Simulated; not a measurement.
Computed with DFT PBE, scalar-relativistic, plane waves, PAW. All cells share a 420 eV cutoff and Γ-centred k meshes spaced about 0.3 Å⁻¹ or finer (0.25 for metals, 2π included). No spin polarisation.

These are static total energies at zero pressure.

Two relaxed structures of ZrH2Cl4:

1.

```cif
data_structure
_symmetry_space_group_name_H-M 'Immm'
_symmetry_Int_Tables_number 71
_cell_length_a 3.8061
_cell_length_b 9.5836
_cell_length_c 11.1444
_cell_angle_alpha 90.000
_cell_angle_beta 90.000
_cell_angle_gamma 90.000
_cell_volume 406.50
loop_
_atom_site_label
_atom_site_type_symbol
_atom_site_symmetry_multiplicity
_atom_site_Wyckoff_symbol
_atom_site_fract_x
_atom_site_fract_y
_atom_site_fract_z
_atom_site_occupancy
Zr1 Zr 2 a 0.00000 0.00000 0.00000 1
H1 H 4 j 0.00000 0.50000 0.96629 1
Cl1 Cl 4 i 0.50000 0.50000 0.28674 1
Cl2 Cl 4 h 0.50000 0.82012 0.00000 1
```

2.

```cif
data_structure
_symmetry_space_group_name_H-M 'I4/mmm'
_symmetry_Int_Tables_number 139
_cell_length_a 5.2302
_cell_length_b 5.2302
_cell_length_c 13.3336
_cell_angle_alpha 90.000
_cell_angle_beta 90.000
_cell_angle_gamma 90.000
_cell_volume 364.74
loop_
_atom_site_label
_atom_site_type_symbol
_atom_site_symmetry_multiplicity
_atom_site_Wyckoff_symbol
_atom_site_fract_x
_atom_site_fract_y
_atom_site_fract_z
_atom_site_occupancy
Zr1 Zr 2 a 0.00000 0.00000 0.00000 1
H1 H 4 e 0.00000 0.00000 0.47217 1
Cl1 Cl 4 e 0.00000 0.00000 0.17727 1
Cl2 Cl 4 c 0.00000 0.50000 0.00000 1
```

Task: Which would you expect to be lower, and how large is the difference?

Result: Cell 1 is lower, by 132 meV/atom. Cell 1 has space group Immm (No. 71), 29.0 Å³/atom and a gap of 2.12 eV on its mesh; cell 2 has space group I4/mmm (No. 139), 26.1 Å³/atom and a gap of 1.93 eV. Counting Cl or H atoms around Zr (for each partner element, those within 1.25 times its shortest distance or 1.15 times the sum of covalent radii, where it is the nearest in units of that sum or under 1.3), cell 1 and cell 2 both have Zr 6. Cell 1 and cell 2 both hold H–H pairs as short as in free H₂ molecules. Both come from trial cells of a structure search, whose lowest cell (P2/c, 34.7 Å³/atom) lies 54 meV/atom below the lower of the two.

Weakly bound directions are ill-defined at this level, which has no dispersion term (Immm, I4/mmm), and this can change margins and order among such cells. Kohn–Sham gaps at this level usually fall short of measured ones. With hydrogen, zero-point motion can shift such differences by 10 meV/atom or more. With atoms moved at random, cell 1 came back. Cell 2 had no clear such test and can be a saddle point. Some candidate types were left out of the draw beforehand, so a known form may be missing.

Run times: 3 of the runs behind this (PBE cell relaxation; inputs of 7 to 14 atoms) needed 33 s to 11 min of wall time each, on one thread of Arm Neoverse V2. Launch command: `dft run input.yaml --threads 1 --pin off --max-ram 2560MiB --backend cpu --events-out ev --progress --plain --runs-dir out`. The hosts were shared, and the program was a development build.
